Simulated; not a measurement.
A crystal relaxed with r2SCAN has space group I-4m2 (No. 119) and a = 4.123 Å, c = 18.019 Å.

```csv
atom,site,x,y,z
B,2a,0.0000,0.0000,0.0000
Xx,4f,0.5000,0.0000,0.4308
Al,4e,0.0000,0.0000,0.3399
Xx,2c,0.0000,0.5000,0.2500
```

With r2SCAN the gap is 0.32 eV and direct, at Γ. The PBE gap is direct at Γ: 0.15 eV. Meshes: r2SCAN 8×8×8, PBE 8×8×8.

Question: Which element is Xx?
A. V
B. Bi
C. P
D. Sb

Answer: D. Xx is Sb: an ordered 6-atom cell of Al2BSb3 on the zincblende lattice (I-4m2). B is surrounded by 4 Sb at 2.41 Å; Sb is surrounded by 2 B at 2.41 Å and 2 Al at 2.63 Å; Al is surrounded by 4 Sb at 2.62–2.63 Å; Sb is surrounded by 4 Al at 2.62 Å.

Note: simulated data, non-magnetic, for a generated structure that need not be the stable one.

No spin-orbit coupling is included; it can move band edges with weight on the heavy atoms by tenths of an eV.

Run times: 4 timed runs behind this (inputs of 6 atoms) took 17 s to 1.7 min of wall time each, on 4 threads of Intel Xeon at 2.5 GHz (Skylake/Cascade Lake). The hosts were shared, and the program was a development build.
